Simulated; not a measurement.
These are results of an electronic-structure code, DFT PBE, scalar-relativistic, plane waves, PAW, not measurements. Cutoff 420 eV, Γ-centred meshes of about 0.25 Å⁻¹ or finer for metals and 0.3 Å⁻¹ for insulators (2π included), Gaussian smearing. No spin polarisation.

Temperature and zero-point effects are left out.

Two relaxed structures of Cd₄TeO₃:

A.

```cif
data_structure
_symmetry_space_group_name_H-M 'P3m1'
_symmetry_Int_Tables_number 156
_cell_length_a 3.8276
_cell_length_b 3.8276
_cell_length_c 12.9325
_cell_angle_alpha 90.000
_cell_angle_beta 90.000
_cell_angle_gamma 120.000
_cell_volume 164.09
loop_
_atom_site_label
_atom_site_type_symbol
_atom_site_symmetry_multiplicity
_atom_site_Wyckoff_symbol
_atom_site_fract_x
_atom_site_fract_y
_atom_site_fract_z
_atom_site_occupancy
Cd1 Cd 1 b 0.33333 0.66667 0.46021 1
Cd2 Cd 1 b 0.33333 0.66667 0.88321 1
Cd3 Cd 1 a 0.00000 0.00000 0.66925 1
Cd4 Cd 1 a 0.00000 0.00000 0.25160 1
Te1 Te 1 a 0.00000 0.00000 0.01783 1
O1 O 1 b 0.33333 0.66667 0.28522 1
O2 O 1 b 0.33333 0.66667 0.71601 1
O3 O 1 a 0.00000 0.00000 0.49668 1
```

B.

```cif
data_structure
_symmetry_space_group_name_H-M 'P-43m'
_symmetry_Int_Tables_number 215
_cell_length_a 5.4832
_cell_length_b 5.4832
_cell_length_c 5.4832
_cell_angle_alpha 90.000
_cell_angle_beta 90.000
_cell_angle_gamma 90.000
_cell_volume 164.85
loop_
_atom_site_label
_atom_site_type_symbol
_atom_site_symmetry_multiplicity
_atom_site_Wyckoff_symbol
_atom_site_fract_x
_atom_site_fract_y
_atom_site_fract_z
_atom_site_occupancy
Cd1 Cd 4 e 0.71457 0.71457 0.28543 1
Te1 Te 1 a 0.00000 0.00000 0.00000 1
O1 O 3 c 0.50000 0.00000 0.50000 1
```

Question: Which is lower in energy, and by how much?

Answer: A is lower, by 27 meV/atom. A has space group P3m1 (No. 156), 20.5 Å³/atom and no gap on its mesh; B has space group P-43m (No. 215), 20.6 Å³/atom and no gap. Counting O or Te atoms around Cd (for each partner element, those within 1.25 times its shortest distance or 1.15 times the sum of covalent radii, where it is the nearest in units of that sum or under 1.3; a plus sign parts groups by distance over the sum of covalent radii), A has Cd 4 and B has Cd 1+3. In A, Cd on its first site is surrounded by 4 O at 2.26 Å; Te has 3 Cd at 2.81 Å and 1 Cd at 3.02 Å; O on its first site is surrounded by 4 Cd at 2.25–2.26 Å; 5 more sites not described. In B, Cd is surrounded by 3 O at 2.28 Å and 1 Te at 2.71 Å; around Te lie 4 Cd at 2.71 Å; O has 4 Cd at 2.28 Å. Both come from trial cells of a structure search, whose lowest cell (I-42m, 20.2 Å³/atom) lies 25 meV/atom below the lower of the two.

The k mesh leaves some 4 meV/atom of noise in the energy of each metallic cell. Spin–orbit coupling, which can matter for Te, is left out. The zero gap of P3m1, P-43m may come from the functional, which often closes small gaps. With atoms moved at random, A and B came back. Some candidate types were left out of the draw beforehand, so a known form may be missing.

Run times: 3 of the runs behind this (PBE cell relaxation; inputs of 8 atoms) took 43 s to 6.1 min of wall time each, on one thread of Intel Xeon 6975P-C (Granite Rapids). Launch command: `dft run input.yaml --threads 1 --pin off --max-ram 2560MiB --backend cpu --events-out ev --progress --plain --runs-dir out`. The hosts were shared, and the program was a development build.
